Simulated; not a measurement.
## Trial structures of ScGaI6

ScGaI6 was placed in 7 structures, borrowed from other compounds or built from prototypes, and relaxed with PBEsol and then r2SCAN+rVV10, symmetry kept. Energies are static, from a final single point; gaps are the least over its mesh and special points. No spin polarisation and no zero-point or thermal terms; whether a cell exists isn't addressed.

| start | ends in | volume (Å³/atom) | energy, r2SCAN+rVV10 (meV/atom) | gap, r2SCAN+rVV10 (eV) | shaken (PBEsol) |
| --- | --- | --- | --- | --- | --- |
| CuSnF6 type (No. 2) | R-3 | 34.82 | 35 | 0.79 | returns (8 atoms) |
| KCrF6 type (No. 148) | R-3 | 39.81 | 0 | 1.52 | returns (8 atoms) |
| TiAlNi6 type (No. 123) | P4/mmm | 35.68 | 753 | metal | not tested |
| MgTiF6 type (No. 148) | R-3 | 34.81 | 35 | 0.79 | returns (8 atoms) |
| BaTiF6 type (No. 166) | R-3m | 48.32 | 42 | 1.27 | falls 7 meV |
| MgZrF6 type (No. 225) | Fm-3m | 45.25 | 280 | metal | falls 191 meV |
| LaAlH6 type (No. 166) | R-3m | 48.33 | 42 | 1.27 | falls 8 meV |

Energies count from the lowest cell; the last column tells what a randomly displaced small cell does when relaxed without symmetry, which tests only the distortions that fit it.

Of the symmetric cells the lowest is the one started from KCrF6 type (No. 148), which ends in R-3 (No. 148), 35 meV an atom below the next (CuSnF6 type (No. 2)). With PBEsol some shaken cells land within 15 meV an atom of the lowest symmetric one. Other structures, not tried here, could lie lower.

The start from MgTiF6 type (No. 148) relaxes into the same structure as CuSnF6 type (No. 2). The start from LaAlH6 type (No. 166) relaxes into the same structure as BaTiF6 type (No. 166). The cells shaken are PBEsol's, whose volumes can differ from those tabled by ten per cent. The falls are PBEsol's, in meV an atom on the shaken cell's own mesh; a cell that falls isn't a minimum, and its place in the table may change once it distorts.

The cells in order of energy (the first three):
- KCrF6 type (No. 148): R-3, 39.81 Å³ an atom. Around Sc lie 6 I at 2.88 Å; around Ga lie 6 I at 2.80 Å; around I lie 1 Ga at 2.80 Å and 1 Sc at 2.88 Å.
- CuSnF6 type (No. 2): R-3, 34.82 Å³ an atom. Sc has 6 I at 2.88 Å; Ga has 6 I at 2.81 Å; I has 1 Ga at 2.81 Å and 1 Sc at 2.88 Å.
- BaTiF6 type (No. 166): R-3m, 48.32 Å³ an atom. Sc has 6 I at 2.88 Å; Ga has 6 I at 2.79 Å; I has 1 Ga at 2.79 Å and 1 Sc at 2.88 Å.

The lowest symmetric cell:
```yaml
crystal:
  lattice:
    - [6.33711, 3.65873, 2.28906]
    - [-6.33711, 3.65873, 2.28906]
    - [0.00000, -7.31746, 2.28906]
  atoms:
    - { symbol: Sc, position: [0.00000, 0.00000, 0.00000] }
    - { symbol: Ga, position: [0.50000, 0.50000, 0.50000] }
    - { symbol: I, position: [0.44001, 0.25437, 0.08389] }
    - { symbol: I, position: [0.25437, 0.08389, 0.44001] }
    - { symbol: I, position: [0.91611, 0.55999, 0.74563] }
    - { symbol: I, position: [0.74563, 0.91611, 0.55999] }
    - { symbol: I, position: [0.55999, 0.74563, 0.91611] }
    - { symbol: I, position: [0.08389, 0.44001, 0.25437] }
```

Spin-orbit coupling is left out, which matters wherever the heavy atoms make up the band edges.

Wall-clock times with 8 atoms in the input: r2SCAN+rVV10 single point (7 runs), 23 s to 1.7 min each; r2SCAN+rVV10 relaxation (7 runs), 65 s to 2.7 min each; PBEsol relaxation (13 runs), 18 s to 15 min each. They ran on 4 threads of Arm Neoverse V1 or Arm Neoverse V2. Launch command: `dft run input.yaml --threads 4 --pin off --max-ram 4608MiB --backend cpu --events-out ev --progress --plain --runs-dir out`. This isn't a like-for-like benchmark. The hosts were shared, so the times are rough. The program was a development build.
